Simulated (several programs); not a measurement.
**What each method gives for LaScN2 (ordering on wurtzite)**

LaScN2 as one 8-atom ordering (Pmn2_1) on the wurtzite lattice, relaxed with r2SCAN in the unnamed code, was computed with several methods. It is orthorhombic, Pmn2_1 (No. 31); a = 3.755 Å, b = 6.767 Å, c = 5.504 Å in the conventional setting, 17.48 Å³ an atom. Sc is surrounded by 4 N at 2.09–2.17 Å; La is surrounded by 4 N at 2.38–2.56 Å; N is surrounded by 3 Sc at 2.09–2.17 Å and 1 La at 2.47 Å; N is surrounded by 1 Sc at 2.12 Å and 3 La at 2.38–2.56 Å. These are computed values for a spin-unpolarised cell that may be hypothetical; none is a measurement.

Space group Pmn2_1 (No. 31). a = 3.755 Å, b = 6.767 Å, c = 5.504 Å, α = 90.00°, β = 90.00°, γ = 90.00°
```tsv
atom	site	symmetry	x	y	z
Sc	2a	m..	0.0000	0.0850	0.0250
La	2a	m..	0.5000	0.6112	0.0195
N	2a	m..	0.0000	0.0392	0.6504
N	2a	m..	0.5000	0.6020	0.5551
```

Gaps and times are for a single point on this cell; volume and bulk modulus come from each method's own relaxation or energy curve at fixed shape, which is too stiff where a cell has free coordinates or axes. Times are rough, from shared hosts (Arm Neoverse V1; Arm Neoverse V2). A dagger marks a closed or tiny gap in a crystal that DFT finds insulating: a failure of the method or a wrong SCF state. A double dagger marks a value from a curve with shape and coordinates held. PM6 (MOPAC), PM7 (MOPAC), GFN1-xTB (tblite) treat a cluster of cells at its zone centre, which samples few k points: where these miss a band edge, the gap comes out too large for that reason alone. Gaps from k meshes are read at a limited set of points (mesh, symmetry points, PBE's band edges), so each method's own least gap may be somewhat smaller. xTB and the PM methods were fitted mostly to molecules, and can miss a solid's gap by electronvolts. Times of the plane-wave rungs are withheld (a dash), since they come from other jobs, hosts and meshes; the meshes of hybrids and Hartree-Fock don't converge their gaps to the digits shown. d marks a direct gap, i an indirect one (no mark: not told apart), a dash a value that wasn't computed or didn't pass its checks.

| method | kind | gap (eV) | own volume (Å³/atom) | bulk modulus (GPa) | atoms computed | processor time |
| --- | --- | --- | --- | --- | --- | --- |
| light PBE (260 eV, its own mesh) | light plane-wave | 1.63 i | – | – | 8 | 4.8 s |
| GFN1-xTB (tblite) | tight binding | 0.01† | – | – | cluster | – |
| PM7 (MOPAC) | semi-empirical | 7.48 | – | – | cluster | – |
| PBE | semilocal | 1.63 i | 17.65 | 117‡ | 8 | – |
| PM6 (MOPAC) | semi-empirical | 3.99 | – | – | cluster | – |
| r2SCAN | semilocal | 1.92 i | 17.48 | 124‡ | 8 | – |
| PBE+SOC | semilocal | 1.62 i | – | – | 8 | – |
| HSE06 | hybrid | 2.56 i | – | – | 8 | – |
| PBE0 | hybrid | 3.28 i | – | – | 8 | – |

Against HSE06 (2.56 eV) and with closed or daggered gaps left aside, the nearest gap at the points sampled is that of r2SCAN (-0.65 eV) and the farthest that of PM7 (MOPAC) (+4.92 eV). HSE06 is only a yardstick of convenience, and nearness to it can be luck.

Runs without a result: GFN2-xTB (tblite) (single point), GLLB-SC (GPAW) (single point).

Only the rows marked +SOC include spin-orbit coupling.
